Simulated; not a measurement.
Notes on AlAgO2

```
CELL_PARAMETERS angstrom
1.52464 2.64075 0.00000
-1.52464 2.64075 0.00000
0.00000 -1.76050 5.85570
ATOMIC_POSITIONS crystal
Ag 0.00000 0.00000 0.00000
O 0.11000 0.11000 0.33000
O 0.89000 0.89000 0.67000
Al 0.50000 0.50000 0.50000
```

Level: r2SCAN, no spin polarisation; 500 eV; 10×10×10 Γ-centred mesh; methfessel-paxton occupations (width 0.0111 eV); the program, fixed geometry.

**Charges.** Bader charges in e: Al +2.56, Ag +0.52, O -1.54. In the mean Al gives up most and O takes most.
**Stress.** The pressure is -4.5 GPa (compression positive), so with the atoms held at these fractions the cell would first shrink; the forces are large, so a full relaxation may end otherwise. The principal stresses -19.6, -19.6, 25.5 GPa differ, so its shape would change too.
**Forces.** The largest is on O2 (and as large on other atoms): 3.87 eV/Å, components (0.00, 0.00, 3.87). It makes 180° with the line to a nearest neighbour, Ag1 at 1.93 Å, pointing away from it.
**Electronic structure.** The gap is 2.07 eV, indirect (the least direct gap found is 3.53 eV).

Origin: a known structure type with other elements, at an estimated volume, so it need not be a known compound. Caveats: atoms or cell far from equilibrium.

Timing: the run behind this (4 atoms in its input) took 48 s of wall time on one thread (processor not recorded). The program was a development build.
